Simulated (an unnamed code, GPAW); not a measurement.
## A script for K₃ClO (GLLB-SC)

These are simulated results from GPAW 26.7.0, not measurements. The cell was built from a prototype and was relaxed with r2SCAN in plane waves (unnamed code). It may be hypothetical. All runs are without spin polarisation.

Space group Pm-3m (No. 221), cubic; a = 5.137 Å in the conventional setting, 27.10 Å³ an atom. Cl has 12 K at 3.63 Å; O has 6 K at 2.57 Å; K has 2 O at 2.57 Å and 4 Cl at 3.63 Å.

GLLB-SC is a model potential. Its fundamental gap is the Kohn-Sham gap plus a derivative discontinuity, which the script evaluates at the band edges among the listed k points. Its total energy isn't variational and serves nothing here.

Input script:

```python
import json
from ase import Atoms
from gpaw import GPAW, PW, FermiDirac

atoms = Atoms(['Cl', 'O', 'K', 'K', 'K'],
              cell=[[5.1365286, 0.0, 0.0], [0.0, 5.1365286, 0.0], [0.0, 0.0, 5.1365286]],
              scaled_positions=[[0.0, 0.0, 0.0], [0.5, 0.5, 0.5], [0.5, 0.5, 0.0], [0.5, 0.0, 0.5], [0.0, 0.5, 0.5]],
              pbc=True)
calc = GPAW(mode=PW(400), xc='GLLBSC', kpts={'size': (4, 4, 4), 'gamma': True},
            occupations=FermiDirac(0.02), maxiter=100, legacy_gpaw=True, txt='gpaw.txt')
atoms.calc = calc
res = {'energy': atoms.get_potential_energy(force_consistent=True)}
res['electrons'] = calc.get_number_of_electrons()
res['k'] = calc.get_ibz_k_points().tolist()
res['levels'] = [calc.get_eigenvalues(kpt=i).tolist() for i in range(len(res['k']))]
points = [[0.0, 0.0, 0.0], [0.0, 0.5, 0.0], [0.5, 0.5, 0.0], [0.5, 0.5, 0.5]]
bands = calc.fixed_density(kpts=points, symmetry='off', nbands=round(res['electrons']) // 2 + 6, convergence={'bands': -2}, txt='bands.txt')
res['points'] = [bands.get_eigenvalues(kpt=i).tolist() for i in range(len(points))]
homo, lumo = bands.get_homo_lumo()
potential = calc.hamiltonian.xc.response.calculate_discontinuity_potential(homo, lumo)
res['discontinuity'] = bands.hamiltonian.xc.response.calculate_discontinuity(potential)
json.dump(res, open('results.json', 'w'))
print('free energy (eV):', round(res['energy'], 5))
```

Command: `python run.py`.

The log gpaw.txt, trimmed of paths, versions and times, then the last line on the terminal. An iter line gives the energy in eV and the logarithms of the changes of orbitals (plane waves alone) and density (c: converged):

```
___ ___ ___ _ _ _
 |   |   |_  | | | |

 | | | | | . | | | |

 |__ |  _|___|_____|  26.7.0
 |___|_|

Input parameters:
  kpts: {gamma: True,
         size: (4, 4, 4)}
  maxiter: 100
  mode: {ecut: 400.0,
         name: pw}
  occupations: {fixmagmom: False,
                name: fermi-dirac,
                width: 0.02}
  xc: GLLBSC

System changes: positions, numbers, cell, pbc, initial_charges, initial_magmoms

Initialize ...

species:
  Cl:
    name:    Chlorine
    Z:       17.0
    valence: 7
    core:    10
    charge:  0.0  # [|e|]
    compensation charges:
      type: gauss
      rc: 0.25  # [Å]
      lmax: 2
    cutoffs:
      filter: 1.40  # [Å]
      core: 1.49  # [Å]
    projectors
    | kind |    occ | energy [eV] | rcut [Å] |

    |------|--------|-------------|----------|

    |   3s |  2.000 |     -24.525 |    0.794 |

    |   3p |  5.000 |     -12.463 |    0.794 |

    |    s |        |       2.686 |    0.794 |

    |    p |        |      14.748 |    0.794 |

    |    d |        |       0.000 |    0.794 |

    Using partial waves for Cl as LCAO basis

  O:
    name:    Oxygen
    Z:       8.0
    valence: 6
    core:    2
    charge:  0.0  # [|e|]
    compensation charges:
      type: gauss
      rc: 0.21  # [Å]
      lmax: 2
    cutoffs:
      filter: 1.17  # [Å]
      core: 0.83  # [Å]
    projectors
    | kind |    occ | energy [eV] | rcut [Å] |

    |------|--------|-------------|----------|

    |   2s |  2.000 |     -28.986 |    0.688 |

    |   2p |  4.000 |     -13.358 |    0.598 |

    |    s |        |      -1.774 |    0.688 |

    |    p |        |      13.853 |    0.598 |

    |    d |        |       0.000 |    0.619 |

    Using partial waves for O as LCAO basis

  K:
    name:    Potassium
    Z:       19.0
    valence: 9
    core:    10
    charge:  0.0  # [|e|]
    compensation charges:
      type: gauss
      rc: 0.35  # [Å]
      lmax: 2
    cutoffs:
      filter: 1.91  # [Å]
      core: 1.27  # [Å]
    projectors
    | kind |    occ | energy [eV] | rcut [Å] |

    |------|--------|-------------|----------|

    |   3s |  2.000 |     -35.517 |    1.122 |

    |   4s |  1.000 |      -3.176 |    1.122 |

    |   3p |  6.000 |     -18.819 |    1.106 |

    |    p |        |       8.392 |    1.106 |

    |    d |        |       0.000 |    0.937 |

    Using partial waves for K as LCAO basis

Reference energy: -63648.837311  # eV

Spin-paired calculation

Convergence criteria:
 Maximum [total energy] change in last 3 cyles: 0.0005 eV / valence electron
 Maximum integral of absolute [dens]ity change: 0.0001 electrons / valence electron
 Maximum integral of absolute [eigenst]ate change: 4e-08 eV^2 / valence electron
 Maximum number of scf [iter]ations: 100
 (Square brackets indicate name in SCF output, whereas a 'c' in
 the SCF output indicates the quantity has converged.)

Symmetries present (total): 48

  ( 1  0  0)  ( 1  0  0)  ( 1  0  0)  ( 1  0  0)  ( 1  0  0)  ( 1  0  0)
  ( 0  1  0)  ( 0  1  0)  ( 0  0  1)  ( 0  0  1)  ( 0  0 -1)  ( 0  0 -1)
  ( 0  0  1)  ( 0  0 -1)  ( 0  1  0)  ( 0 -1  0)  ( 0  1  0)  ( 0 -1  0)

  ( 1  0  0)  ( 1  0  0)  ( 0  1  0)  ( 0  1  0)  ( 0  1  0)  ( 0  1  0)
[... 24 lines left out ...]
  ( 0  0  1)  ( 0  0  1)  ( 0  0 -1)  ( 0  0 -1)  ( 0 -1  0)  ( 0 -1  0)
  ( 0  1  0)  ( 0 -1  0)  ( 0  1  0)  ( 0 -1  0)  ( 0  0  1)  ( 0  0 -1)

64 k-points: 4 x 4 x 4 Monkhorst-Pack grid + [1/8,1/8,1/8]
10 k-points in the irreducible part of the Brillouin zone
       k-points in crystal coordinates                weights
   0:     0.00000000    0.00000000    0.00000000          1/64
   1:     0.25000000    0.00000000    0.00000000          6/64
   2:     0.25000000    0.25000000    0.00000000         12/64
   3:     0.25000000    0.25000000    0.25000000          8/64
   4:     0.50000000    0.00000000    0.00000000          3/64
   5:     0.50000000    0.25000000    0.00000000         12/64
   6:     0.50000000    0.25000000    0.25000000         12/64
   7:     0.50000000    0.50000000    0.00000000          3/64
   8:     0.50000000    0.50000000    0.25000000          6/64
   9:     0.50000000    0.50000000    0.50000000          1/64

Wave functions: Plane wave expansion
  Cutoff energy: 400.000 eV
  Number of coefficients (min, max): 2416, 2517
  Pulay-stress correction: 0.000000 eV/Ang^3 (de/decut=0.000000)
  Using FFTW library
  ScaLapack parameters: grid=1x1, blocksize=None
  Wavefunction extrapolation:
    Improved wavefunction reuse through dual PAW basis

Occupation numbers: Fermi-Dirac:
  width: 0.0200  # eV

Eigensolver
   Davidson(niter=2)

Densities:
  Coarse grid: 24*24*24 grid
  Fine grid: 48*48*48 grid
  Total Charge: 0.000000

Density mixing:
  Method: separate
  Backend: msr1
  Linear mixing parameter: 0.05
  old densities: 10
  Width of damping distribution: 1.1
  Damping of long wavelength oscillations: 20

Hamiltonian:
  XC and Coulomb potentials evaluated on a 48*48*48 grid
  Using the GLLBSC Exchange-Correlation functional
  External potential:
    NoExternalPotential

XC parameters: GLLBSC functional being used consists of
  -----------------------------------------------------------------------
  | Weight | Module     | Description                                   |

  -----------------------------------------------------------------------
  |  1.000 | SCREENING  | GGA_X_PBE_SOL with 2 nearest neighbor stencil |

  |  1.000 | RESPONSE   | eps=0.0500 eV                                 |

  |  1.000 | XC         | GGA_C_PBE_SOL with 2 nearest neighbor stencil |

  -----------------------------------------------------------------------

Total number of cores used: 1

Number of atoms: 5
Number of atomic orbitals: 23
Number of bands in calculation: 23
Number of valence electrons: 40
Bands to converge: occupied

... initialized

Initializing position-dependent things.

Density initialized from atomic densities
Creating initial wave functions:
  23 bands from LCAO basis set

    .------------.
   /|            |

  / |            |

 *  |            |

 | K|    O       |

 |  |            |

 |  .--K---------.
 | /     K      /
 |/            /
 Cl-----------*
Positions:
   0 Cl     0.000000    0.000000    0.000000    ( 0.0000,  0.0000,  0.0000)
   1 O      2.568264    2.568264    2.568264    ( 0.0000,  0.0000,  0.0000)
   2 K      2.568264    2.568264    0.000000    ( 0.0000,  0.0000,  0.0000)
   3 K      2.568264    0.000000    2.568264    ( 0.0000,  0.0000,  0.0000)
   4 K      0.000000    2.568264    2.568264    ( 0.0000,  0.0000,  0.0000)

Unit cell:
           periodic     x           y           z      points  spacing
  1. axis:    yes    5.136529    0.000000    0.000000    24     0.2140
  2. axis:    yes    0.000000    5.136529    0.000000    24     0.2140
  3. axis:    yes    0.000000    0.000000    5.136529    24     0.2140

  Lengths:   5.136529   5.136529   5.136529
  Angles:   90.000000  90.000000  90.000000

Effective grid spacing dv^(1/3) = 0.2140

iter:   1   -28.287663
iter:   2   -22.633221   -1.04  -1.12
iter:   3   -17.386425   -0.68  -1.17
iter:   4   -16.812810   -1.05  -1.35
iter:   5   -17.362967   -1.25  -1.43
iter:   6   -15.843868   -1.50  -1.70
iter:   7   -16.167638   -2.54  -2.16
iter:   8   -15.761096   -2.10  -2.21
iter:   9   -15.865671   -3.06  -2.46
iter:  10   -15.911692   -3.42  -2.83
iter:  11   -15.886989   -4.62  -3.23
iter:  12   -15.881311   -5.32  -3.60
iter:  13   -15.894755c  -4.85  -3.59
iter:  14   -15.892081c  -6.19  -3.96
iter:  15   -15.889925c  -6.39  -4.27c
iter:  16   -15.889474c  -6.63  -4.56c
iter:  17   -15.890891c  -6.63  -4.42c
iter:  18   -15.890691c  -7.82c -4.93c

Converged after 18 iterations.

Energy contributions relative to reference atoms: (reference = -63648.837311)

Kinetic:        +13.248175
Potential:       -1.114214
External:        +0.000000
XC:             -25.692416
Entropy (-ST):   -0.000000
Local:           -2.332235
SIC:             +0.000000
--------------------------
Free energy:    -15.890691
Extrapolated:   -15.890691

GLLBSC response reference energy: 1.31229 eV (from HOMO)

Showing only first 2 kpts
 Kpt  Band  Eigenvalues  Occupancy
  0    18      1.31242    2.00000
  0    19      1.31242    2.00000
  0    20      4.74519    0.00000
  0    21      6.78556    0.00000

  1    18      1.29036    2.00000
  1    19      1.29036    2.00000
  1    20      5.34078    0.00000
  1    21      7.10246    0.00000

Fermi level: 1.92852

Gap: 3.433 eV
Transition (v -> c):
  (s=0, k=0, n=19, [0.00, 0.00, 0.00]) -> (s=0, k=0, n=20, [0.00, 0.00, 0.00])
No difference between direct/indirect transitions

free energy (eV): -15.89069
```

The gap in the log is over the mesh alone; results.json adds the listed points. GLLB-SC gives a gap of 4.76 eV (3.433 eV Kohn-Sham over the listed points plus 1.324 eV discontinuity). On the same cell, plane-wave PBE (unnamed code, 6×6×6 k points and the special points) gives a gap of 1.03 eV and r2SCAN a gap of 1.43 eV; on shared hosts these took about 4.6 and 12 core-seconds on the 5-atom cell. Semilocal gaps usually lie below measured ones.
